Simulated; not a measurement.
MgZn₃Te₄, ordered on the rocksalt lattice (I4/mmm) with 8 atoms a cell was put through the program (plane waves). The geometry is the r2SCAN minimum.

Structure:
```cif
data_structure
_symmetry_space_group_name_H-M 'P 1'
_symmetry_Int_Tables_number 1
_cell_length_a 7.1028
_cell_length_b 7.1028
_cell_length_c 7.1028
_cell_angle_alpha 131.926
_cell_angle_beta 131.926
_cell_angle_gamma 70.345
_cell_volume 194.39
loop_
_atom_site_label
_atom_site_type_symbol
_atom_site_fract_x
_atom_site_fract_y
_atom_site_fract_z
_atom_site_occupancy
Mg1 Mg 0.00000 0.00000 0.00000 1
Te1 Te 0.74282 0.74282 0.00000 1
Zn1 Zn 0.25000 0.75000 0.50000 1
Te2 Te 0.00000 0.50000 0.50000 1
Zn2 Zn 0.50000 0.50000 0.00000 1
Te3 Te 0.25718 0.25718 0.00000 1
Zn3 Zn 0.75000 0.25000 0.50000 1
Te4 Te 0.50000 0.00000 0.50000 1
```

The output, standing remarks left out:
```
scf.n_extra_bands = 6 over 55 filled bands (N_el = 110.0): the run solves 61 bands
Pseudopotential: Mg, paw, valence charge 10, recommended cutoff 420 eV (normal)
Pseudopotential: Te, paw, valence charge 16, recommended cutoff 420 eV (normal)
Pseudopotential: Zn, paw, valence charge 12, recommended cutoff 420 eV (normal)
Functional definition: PBE
Crystal: 8 atoms, lattice volume = 194.394 Å³
Basis set: ecut = 420 eV, 3795 PW (Γ)
Bands: 61, of which v1, the nominal top of the filled ones, is band 55 counted from 1 (54 counted from 0)
Symmetry: 16 space group operations
Space group: I4/mmm (ITA 139)
k-points: 30 of 216
preconditioner: auto → Kerker (q_TF=auto, 2.481 Å⁻¹)  [metal: Δε(μ)=0.007 eV  σ=0.020 eV  ℏωp=21.0 eV]
SCF 1 converged in 8 iterations: F = -39803.186701 eV  dr2 = 2.03e-8
NSCF: frozen V_eff on 94 k-points
Free energy (F): -39803.186701 eV
Internal energy: -39803.177997 eV  (E = F + TS)
E sigma→0 (E₀):  -39803.182349 eV
Entropy (-TS):   -0.008704 eV (-1.088 meV/atom)
Fermi energy:    9.012981 eV
--- Forces (eV/Å), atoms counted from 1 ---
  atom   1  Mg      0.00000      0.00000      0.00000
  atom   2  Te      0.00000      0.00000      0.06608
  atom   3  Zn      0.00000      0.00000      0.00000
  atom   4  Te      0.00000      0.00000      0.00000
  atom   5  Zn      0.00000      0.00000      0.00000
  atom   6  Te      0.00000      0.00000    -0.06608
  atom   7  Zn      0.00000      0.00000      0.00000
  atom   8  Te      0.00000      0.00000      0.00000
--- Stress (GPa, compression-positive) ---
        1.077090       0.000000       0.000000
        0.000000       1.077090       0.000000
        0.000000       0.000000       1.006931
  P = ⅓ Tr σ = 1.0537 GPa (10.537 kbar)
--- Band table (eV; the first three rows and the last of 30) ---
  k-point 0: bands = […, 5.4323, 6.8658, 6.8658, 7.8678, 8.8727, 8.8750, 8.8750, 10.2663, 11.4502, 12.0865, …]
  k-point 1: bands = […, 6.8275, 6.8518, 7.1275, 7.3645, 8.4930, 9.0193, 9.1499, 11.3372, 11.3541, 12.2874, …]
  k-point 2: bands = […, 7.5123, 7.7108, 7.8505, 8.2381, 8.4391, 9.2128, 10.3169, 11.5418, 12.0822, 12.6870, …]
  k-point 29: bands = […, 6.8424, 6.8525, 7.2890, 7.6883, 7.6883, 7.7646, 7.7646, 8.3182, 10.3670, 11.0819, …]
```

Q: What input produced it? Give the YAML, leaving the band path aside.

A:
```yaml
crystal:
  # lattice and atoms as above
kpoints:
  mp_grid: { grid: [6, 6, 6] }
hamiltonian:
  xc: pbe
scf:
  occupations: { method: fermi_dirac, width: 0.02 }
  n_extra_bands: 6
output:
  forces: true
  stress: true
  eigenvalues: true
```
A single point prints forces and stress when the output block asks for them. Not every key shows in the log; this is the file that was used, less any keys that only write grids.

With PBE the bands overlap by 1.45 eV (counted from 1, band 55 peaks at Γ–X (0.67 of the way from Γ) and band 56 bottoms out at M): no gap.

Run as `dft run input.yaml --threads 2 --pin off --max-ram 29491MiB --backend cpu --events-out ev --progress --plain --runs-dir out`. Wall time 17 s on 2 threads of AMD EPYC 7R13 Processor (Zen 3), on a shared host, load about 0.7 per core; peak host memory 0.85 GiB.

These are computed values for a spin-unpolarised cell that may be hypothetical; none is a measurement.

The runs are scalar-relativistic, without spin-orbit coupling.

Where bands overlap, v1 and c1 are numbered by the electron count and aren't everywhere filled or empty.
